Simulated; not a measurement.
Method: DFT PBE, scalar-relativistic, plane waves, PAW. All cells share a 420 eV cutoff and Γ-centred k meshes spaced at most about 0.3 Å⁻¹ (about 0.25 or finer for metals, 2π included). No spin polarisation.

Each guess is relaxed in cell and atoms at zero pressure, on a coarse mesh first where it starts far from rest and then on a converged one. The steps can't lower the symmetry of the start, but it can rise. Energies are static (0 K, no zero-point motion).

Two unrelaxed guesses for ZnCd₂O₃:

A.

Space group P-3m1 (No. 164). a = 3.486 Å, b = 3.486 Å, c = 8.538 Å, α = 90.00°, β = 90.00°, γ = 120.00°
| atom | site | symmetry | x | y | z |
| --- | --- | --- | --- | --- | --- |
| Zn | 1a | -3m. | 0.0000 | 0.0000 | 0.0000 |
| Cd | 2d | 3m. | 0.3333 | 0.6667 | 0.6667 |
| O | 2d | 3m. | 0.6667 | 0.3333 | 0.8333 |
| O | 1b | -3m. | 0.0000 | 0.0000 | 0.5000 |

B.

Space group I4/mmm (No. 139). a = 3.486 Å, b = 3.486 Å, c = 14.789 Å, α = 90.00°, β = 90.00°, γ = 90.00°
| atom | site | symmetry | x | y | z |
| --- | --- | --- | --- | --- | --- |
| Zn | 2a | 4/mmm | 0.0000 | 0.0000 | 0.0000 |
| Cd | 4e | 4mm | 0.5000 | 0.5000 | 0.1667 |
| O | 4e | 4mm | 0.0000 | 0.0000 | 0.1667 |
| O | 2b | 4/mmm | 0.5000 | 0.5000 | 0.0000 |

Task: Where do they end, and which end is lower?

Result: A ends lower, by 25 meV/atom. A: P-3m1 at 15.0 Å³/atom → P-3m1 at 12.4 Å³/atom; B: I4/mmm at 15.0 Å³/atom → I4/mmm at 12.5 Å³/atom. Counting O atoms around Cd and Zn (those within 1.25 times the shortest such distance or 1.15 times the sum of covalent radii), the end of A and the end of B both have Zn 6, Cd 6. End of A. Conventional cell: a = 3.259 Å, c = 8.067 Å. Zn has 6 O at 2.21 Å; Cd has 6 O at 2.36–2.37 Å; O on a site of symmetry 3m has 3 Zn at 2.21 Å and 3 Cd at 2.37 Å; 1 more site not described. End of B. Conventional cell: a = 3.308 Å, c = 13.747 Å. Around Zn lie 2 O at 2.15 Å and 4 O at 2.34 Å; Cd has 6 O at 2.26–2.47 Å; O on a site of symmetry 4mm is surrounded by 1 Zn at 2.15 Å and 5 Cd at 2.34–2.47 Å; 1 more site not described.

Ends held by symmetry can be saddle points. The k mesh leaves some 4 meV/atom of noise in the energy of each metallic cell.
